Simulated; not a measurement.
This guess for GdTaO4 is about to be relaxed.

```cif
data_structure
_symmetry_space_group_name_H-M 'P 1'
_symmetry_Int_Tables_number 1
_cell_length_a 5.3998
_cell_length_b 5.3998
_cell_length_c 5.3998
_cell_angle_alpha 110.525
_cell_angle_beta 84.337
_cell_angle_gamma 138.422
_cell_volume 94.40
loop_
_atom_site_label
_atom_site_type_symbol
_atom_site_fract_x
_atom_site_fract_y
_atom_site_fract_z
_atom_site_occupancy
Gd1 Gd 0.38932 0.38932 0.00000 1
Ta1 Ta 0.79620 0.29620 0.50000 1
O1 O 0.90078 0.35988 0.81858 1
O2 O 0.54130 0.08220 0.18142 1
O3 O 0.54130 0.35988 0.45910 1
O4 O 0.90078 0.08220 0.54090 1
```

All numbers below come from an electronic-structure code, DFT PBE, scalar-relativistic, plane waves, PAW. Cutoff 420 eV, Gaussian smearing, Γ-centred meshes. Cell and atoms relax first on a coarse mesh and then on a converged one. In between, the cell is made exact in the group found at 0.06 Å. The steps can't lower the symmetry of their start. Collinear spin, starting moments Gd 7.0 μB.

A guess keeps its type if space group and coordination stay and the shape of the cell changes little (axis ratios within about 15 %, angles within 6°); the volume may change.

Question: Does it keep its structure type, or change into something else?

Answer: It doesn't keep its type. The symmetry stays Imm2 (No. 44). The volume per atom shrinks by 8.7 %, from 15.7 to 14.4 Å³. The shortest distance goes from 1.70 Å (Ta–O) to 1.92 Å (Ta–O). Counting neighbours within 15 % of an atom's shortest distance, the start has Gd 8, O 2, Ta 4 and the end Gd 8, O 1, Ta 4. In detail, at the end Gd is surrounded by 4 O at 2.32 Å, 4 O at 2.53 Å, 2 Ta at 3.10 Å and 2 Ta at 3.31 Å; around Ta lie 4 O at 1.92 Å, 4 O at 3.01 Å, 2 Gd at 3.10 Å and 2 Gd at 3.31 Å; around O lie 1 Ta at 1.92 Å, 1 Gd at 2.32 Å, 2 O at 2.52–2.59 Å and 1 Gd at 2.53 Å.

Space group Imm2 (No. 44). a = 5.327 Å, b = 6.035 Å, c = 5.363 Å, α = 90.00°, β = 90.00°, γ = 90.00°
```tsv
atom	site	symmetry	x	y	z
Gd	2a	mm2	0.0000	0.0000	0.4543
Ta	2b	mm2	0.0000	0.5000	0.3203
O	8e	1	0.2364	0.7150	0.1988
```

The last run used collinear spin, an 8×8×8 mesh for its 6-atom cell and Gaussian smearing of 0.02 eV. Spin–orbit coupling, which can matter for Ta, is left out. The 4f shell of Gd is treated without a Hubbard U, which places its levels poorly. Another magnetic order may lie lower. Symmetry constrained the relaxation, so the result can be a saddle point.

Wall times with 6 atoms in the input, where recorded: PBE single point, 21 s; PBE cell relaxation (2 runs), 81 s to 3.9 min each. They ran on 4 threads of Arm Neoverse V2. Launch command: `dft run input.yaml --threads 4 --pin off --max-ram 8192MiB --backend cpu --events-out ev --progress --plain --runs-dir out`. This isn't a like-for-like benchmark. The hosts were shared, so the times are rough. The program was a development build.
